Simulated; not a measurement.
The system is SiTe.

```
Si Te
1.0
     3.76795    0.00000    0.00000
     0.00000    3.76795    0.00000
     0.00000    0.00000    3.76795
Si Te
1 1
Cartesian
  0.0000 0.0000 0.0000
  1.8840 1.8840 1.8840
```

The cell was built by a generator and needn't be a form met in nature.

```yaml
Program: an electronic-structure code
Task: relaxation of cell and atoms
Functional: HSE03
Potentials_or_basis: built-in PAW
Cutoff: "420 eV (not typed: the program's choice for these potentials)"
k_mesh: 4 × 4 × 4
Occupations: fermi-dirac, width 0.05 eV
Spin: no spin polarisation
```

At the start: volume 26.75 Å³/atom.

**Question.** How do energy, volume and symmetry change on relaxing?

**Answer.** It ends after 5 steps and the volume is 22.29 Å³/atom (-16.7 %); space group Pm-3m (No. 221, to 0.05 Å).

Step by step:
| step | energy change (eV) | largest force (eV/Å) | volume (Å³) |
| --- | --- | --- | --- |
| 1 | 0.0000 | 0.0000 | 53.50 |
| 2 | -0.2243 | 0.0000 | 46.09 |
| 3 | -0.2303 | 0.0000 | 43.64 |
| 4 | -0.2347 | 0.0000 | 44.57 |
| 5 | -0.2334 | 0.0000 | 44.57 |

Final structure:
```
Si Te
1.0
     3.54557    0.00000    0.00000
     0.00000    3.54557    0.00000
     0.00000    0.00000    3.54557
Si Te
1 1
Direct
  0.00000 0.00000 0.00000
  0.50000 0.50000 0.50000
```

Caveat: the k mesh is coarse (spacing up to 0.42 Å⁻¹), so the values aren't converged, least of all with exact exchange; the volume moved by over 15 %; the plane-wave basis is chosen anew once the cell has moved, so the energies of steps on either side of that aren't comparable; the PAW data sets come from PBE, with cores solved anew for the run's functional, which leaves a small shift of forces and pressure.

Timing: the HSE03 cell relaxation behind this (2 atoms in its input) took 52 s of wall time on one NVIDIA H100 GPU, with 2 threads of AMD EPYC 7R13 (Zen 3). The host was shared, and the program was a development build.
